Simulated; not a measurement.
Crystal: TePt.

```
Pt Te
1.0
     0.00000    3.24504    3.24504
     3.24504    0.00000    3.24504
     3.24504    3.24504    0.00000
Pt Te
1 1
Direct
  0.00000 0.00000 0.00000
  0.25000 0.25000 0.25000
```

Measurements of this composition are mostly on another form, of space group No. 166.

* Program: an electronic-structure code
* Task: relaxation of cell and atoms
* Functional: PBEsol0
* Potentials or basis: built-in PAW
* Cutoff: 420 eV (not typed: the program's choice for these potentials)
* k mesh: 4 × 4 × 4
* Occupations: fermi-dirac, width 0.05 eV
* Spin: no spin polarisation

At the start: volume 34.17 Å³/atom.

Q: Where does the relaxation end?

A: It ends after 6 steps and the volume is 25.68 Å³/atom (-24.9 %); space group F-43m (No. 216, to 0.05 Å).

The path:
```csv
step,energy change (eV),largest force (eV/Å),volume (Å³)
1,0.0000,0.0000,68.34
2,-0.7471,0.0000,58.83
3,-1.0242,0.0000,50.24
4,-1.0311,0.0000,51.86
5,-1.0328,0.0000,51.36
6,-1.0294,0.0000,51.36
```

Final structure:
```cif
data_structure
_symmetry_space_group_name_H-M 'P 1'
_symmetry_Int_Tables_number 1
_cell_length_a 4.1723
_cell_length_b 4.1723
_cell_length_c 4.1723
_cell_angle_alpha 60.000
_cell_angle_beta 60.000
_cell_angle_gamma 60.000
_cell_volume 51.36
loop_
_atom_site_label
_atom_site_type_symbol
_atom_site_fract_x
_atom_site_fract_y
_atom_site_fract_z
_atom_site_occupancy
Pt1 Pt 0.00000 0.00000 0.00000 1
Te1 Te 0.25000 0.25000 0.25000 1
```

Caveat: the k mesh is coarse (spacing up to 0.42 Å⁻¹), so the values aren't converged, least of all with exact exchange; the volume moved by over 15 %; the plane-wave basis is chosen anew once the cell has moved, so the energies of steps on either side of that aren't comparable; the PAW data sets come from PBE, with cores solved anew for the run's functional, which leaves a small shift of forces and pressure.

Run time: the PBEsol0 cell relaxation behind this (2 atoms in its input) took 42 s on one NVIDIA H100 GPU, with 2 threads of AMD EPYC 7R13 (Zen 3). The host was shared, and the program was a development build.
